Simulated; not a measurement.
All numbers below come from an electronic-structure code, DFT PBE, scalar-relativistic, plane waves, PAW. All cells share a 420 eV cutoff and Γ-centred k meshes spaced about 0.3 Å⁻¹ or finer (0.25 for metals, 2π included). No spin polarisation.

All energies are static (0 K, no zero-point motion).

Two relaxed structures of Mg7Se:

A.

Space group Fm-3m (No. 225). a = 8.939 Å, b = 8.939 Å, c = 8.939 Å, α = 90.00°, β = 90.00°, γ = 90.00°
```json
{"atom": "Mg", "site": "24d", "symmetry": "m.mm", "x": "0.2500", "y": "0.2500", "z": "0.0000"}
{"atom": "Mg", "site": "4b", "symmetry": "m-3m", "x": "0.5000", "y": "0.0000", "z": "0.0000"}
{"atom": "Se", "site": "4a", "symmetry": "m-3m", "x": "0.0000", "y": "0.0000", "z": "0.0000"}
```

B.

Space group P-3m1 (No. 164). a = 3.504 Å, b = 3.504 Å, c = 18.220 Å, α = 90.00°, β = 90.00°, γ = 120.00°
```
atom  site  symmetry       x       y       z
  Mg    2d       3m. 0.3333  0.6667  0.3637
  Mg    1b      -3m. 0.0000  0.0000  0.5000
  Mg    2d       3m. 0.6667  0.3333  0.9063
  Mg    2c       3m. 0.0000  0.0000  0.7711
  Se    1a      -3m. 0.0000  0.0000  0.0000
```

Question: Which form is favoured at zero pressure, and by what margin per atom?

Answer: A is lower, by 14 meV/atom. A has space group Fm-3m (No. 225), 22.3 Å³/atom and no gap on its mesh; B has space group P-3m1 (No. 164), 24.2 Å³/atom and no gap. Counting Mg atoms around Se (those within 1.25 times the shortest such distance or 1.15 times the sum of covalent radii; the shortest distance is added where it is long for a bond), A has Se 12 from 3.2 Å and B has Se 6. The denser one is the lower, and pressure would at first widen the difference. Both come from trial cells of a structure search.

For metals, differences of a few meV/atom aren't resolved. A has imaginary phonons (to 44i cm⁻¹ on its k mesh, which matters in a metal), so it may be a saddle point. A kick in its own cell came back all the same. With atoms moved at random, B ended within 5 meV/atom of its own energy, in a cell of lower symmetry.

The preference for A is modest and runs against simple ionic expectations. A is an ordered substitution of Se into a face-centred cubic Mg lattice, with twelve Mg neighbours at 3.2 Å, well beyond a normal Mg–Se bond. B instead gathers Se into a layer between two Mg sheets, with six shorter contacts much like those in rock-salt MgSe, and stacks these slabs with metallic Mg layers. Selenium can take only two electrons per atom to complete its shell, so most of the Mg valence electrons remain in metallic states, in keeping with the absence of a gap in both forms. The ordering therefore suggests that keeping the Mg framework dense and evenly bonded outweighs the better local Mg–Se bonding in B, where the shared layer width probably stretches the metallic Mg sheets. The result ranks only these two arrangements and doesn't make Mg7Se a stable compound: separation into Mg and the strongly bound MgSe is the natural competitor, and its energy isn't compared here.

Wall time of the runs, where recorded: PBE cell relaxation (2 runs, 8 atoms), 11 to 39 s each on one thread; PBE phonon run, 59 s on 3 threads. They ran on Intel Xeon 6975P-C (Granite Rapids). Launch command of the longest: `dft run input.yaml --threads 3 --pin off --max-ram 7680MiB --backend cpu --events-out ev --progress --plain --runs-dir out`. Each time covers all that its run computed. The hosts were shared with other jobs. The program was a development build.
